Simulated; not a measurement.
WSe2 (1T monolayer) was relaxed with 5 functionals in a PAW code, cell and atoms free, the symmetry of the start kept (meshes: PBE 6×6×1, r2SCAN 12×12×1, PBEsol 12×12×1, LDA 12×12×1, HSE06 6×6×1). No spin polarisation and no zero-point or thermal motion; the cell was built from a prototype and may be hypothetical.

The PBEsol result:
```xyz
3
Lattice="3.2241 0.0000 0.0000 -1.6120 2.7921 0.0000 0.0000 0.0000 30.7219" Properties=species:S:1:pos:R:3 pbc="T T F"
W     0.0000    0.0000    9.0000
Se    0.0000    1.8614   10.7303
Se    1.6120    0.9307    7.2697
```
Two periodic directions, a and b.

The sheet's in-plane cell has a = 3.224 Å, b = 3.224 Å (γ = 120.0°), and its outermost atoms lie 3.46 Å apart along the normal. W has 6 Se at 2.54 Å; Se has 3 W at 2.54 Å.

(1) What lattice does PBE give?

(2) What lattice does r2SCAN give?

(3) Held at the r2SCAN cell, what mean stress do LDA and PBE find, and does its sign point to their own minimum?

The cell is metallic with PBE, r2SCAN, PBEsol, LDA, HSE06, and these meshes limit the relaxed cells of a metal.

Results:

(1) a = 3.291 Å; the area differs by +4.2 % from PBEsol's. W is surrounded by 6 Se at 2.56 Å; Se is surrounded by 3 W at 2.56 Å.

(2) a = 3.328 Å; the area differs by +6.5 % from PBEsol's. W has 6 Se at 2.55 Å; Se has 3 W at 2.55 Å.

(3) Not in every case. LDA -4.08 N/m, and its relaxed area is -7.7 % from r2SCAN's; PBE +0.64 N/m, and its relaxed area is -2.2 % from r2SCAN's. Compression counts positive, so a positive stress asks for a larger cell. For PBE the signs differ: the stress is read with the atoms held, and they move too when that functional relaxes the cell.

Timing: 7 timed runs behind this (inputs of 3 atoms) needed 4.9 s to 2.9 min of wall time each (median 19 s), on 2 threads of AMD EPYC 7R13 (Zen 3), plus one NVIDIA H100 GPU for 5 of the runs. For example: LDA single point, 4.9 s on 2 threads; r2SCAN relaxation, 18 s on one NVIDIA H100 GPU, with 2 threads; PBEsol relaxation, 31 s on one NVIDIA H100 GPU, with 2 threads; HSE06 relaxation, 2.9 min on one NVIDIA H100 GPU, with 2 threads. Each time covers all that its run computed. The hosts were shared, and the program was a development build.
